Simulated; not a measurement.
Computed with DFT PBE, scalar-relativistic, plane waves, PAW. Settings: cutoff 420 eV, Γ-centred meshes spaced at most about 0.3 Å⁻¹, and about 0.25 Å⁻¹ or finer for metals (2π included), Gaussian smearing. No spin polarisation.

These are static total energies at zero pressure.

Two relaxed structures of Si2I:

A.

```cif
data_structure
_symmetry_space_group_name_H-M 'P-3m1'
_symmetry_Int_Tables_number 164
_cell_length_a 3.9350
_cell_length_b 3.9350
_cell_length_c 5.3320
_cell_angle_alpha 90.000
_cell_angle_beta 90.000
_cell_angle_gamma 120.000
_cell_volume 71.50
loop_
_atom_site_label
_atom_site_type_symbol
_atom_site_symmetry_multiplicity
_atom_site_Wyckoff_symbol
_atom_site_fract_x
_atom_site_fract_y
_atom_site_fract_z
_atom_site_occupancy
Si1 Si 2 d 0.33333 0.66667 0.43100 1
I1 I 1 a 0.00000 0.00000 0.00000 1
```

B.

```cif
data_structure
_symmetry_space_group_name_H-M 'P4/mmm'
_symmetry_Int_Tables_number 123
_cell_length_a 3.6205
_cell_length_b 3.6205
_cell_length_c 5.4421
_cell_angle_alpha 90.000
_cell_angle_beta 90.000
_cell_angle_gamma 90.000
_cell_volume 71.34
loop_
_atom_site_label
_atom_site_type_symbol
_atom_site_symmetry_multiplicity
_atom_site_Wyckoff_symbol
_atom_site_fract_x
_atom_site_fract_y
_atom_site_fract_z
_atom_site_occupancy
Si1 Si 2 f 0.50000 0.00000 0.00000 1
I1 I 1 b 0.00000 0.00000 0.50000 1
```

**Question.** Which is lower in energy, and by how much?

**Answer.** A is lower, by 190 meV/atom. A has space group P-3m1 (No. 164), 23.8 Å³/atom and no gap on its mesh; B has space group P4/mmm (No. 123), 23.8 Å³/atom and no gap. Counting I atoms around Si (those within 1.25 times the shortest such distance or 1.15 times the sum of covalent radii, 1.27 where that leaves under three; a plus sign parts nearer from farther groups; the shortest distance is added where it exceeds 1.18 times the sum of covalent radii), A has Si 3+3 from 3.2 Å and B has Si 4 from 3.3 Å. A holds Si–Si nets (shortest 2.39 Å); in B the shortest Si–Si distance is 2.56 Å, near bonding range too. Even the lower one lies +0.35 eV/atom against the reference forms of the elements (uncorrected), so neither is stable at this level. In A, Si has 3 Si at 2.39 Å and 3 I at 3.23 Å; I is surrounded by 6 Si at 3.23 Å. In B, around Si lie 4 Si at 2.56 Å and 4 I at 3.27 Å; I has 8 Si at 3.27 Å and 4 I at 3.62 Å. Both come from invented guesses. The lowest form computed isn't among them: it has space group P4/nmm (No. 129), 25.6 Å³/atom and lies 42 meV/atom below the best shown.

These runs have no spin–orbit coupling, which can matter for I. In P-3m1, P4/mmm an odd number of electrons in the primitive cell allows no gap without spin; a larger cell or a magnetic state could open one. Cells relaxed within their symmetry can be saddle points. Some structure types and database cells were kept out of the candidates from the start, so a known form may be missing.
